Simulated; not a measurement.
## What DFT gives for VF$_{3}$

```
V F
1.0
     3.83408    0.00000    0.00000
     0.00000    3.83408    0.00000
     0.00000    0.00000    3.83408
V F
1 3
Direct
  0.00000 0.00000 0.00000
  0.50000 0.00000 0.00000
  0.00000 0.50000 0.00000
  0.00000 0.00000 0.50000
```

Method: PBE, with U_eff = 3.0 eV on V d (all-electron-ortho-atomic projectors), collinear spin; PAW, plane waves to 420 eV, 5×5×5 Γ-centred mesh, fermi-dirac occupations (width 0.1 eV), atoms fixed.

Magnetic state (reached from a saved solution, and it need not be the lowest): V1 up.

Stress: The pressure is 8.3 GPa (compression positive), so with the atoms held at these fractions the cell would first expand.
Contacts: V–F at 1.92 Å: least valence density 0.60 e/Å³ and ELF 0.09 there. Both are smooth PAW fields, read partly inside the augmentation spheres.
Charges: Bader charges in e: V +2.16, F -0.72. In the mean V gives up most and F takes most.
Electronic structure: The gap is 0.91 eV, indirect or between spins (the least direct gap found is 2.26 eV). A semilocal functional usually gives too small a gap.

Origin: a known structure type with other elements, at an estimated volume, so it need not be a known compound.

Run time: the run behind this (4 atoms in its input) took 47 s of wall time on one thread (processor not recorded). The program was a development build.
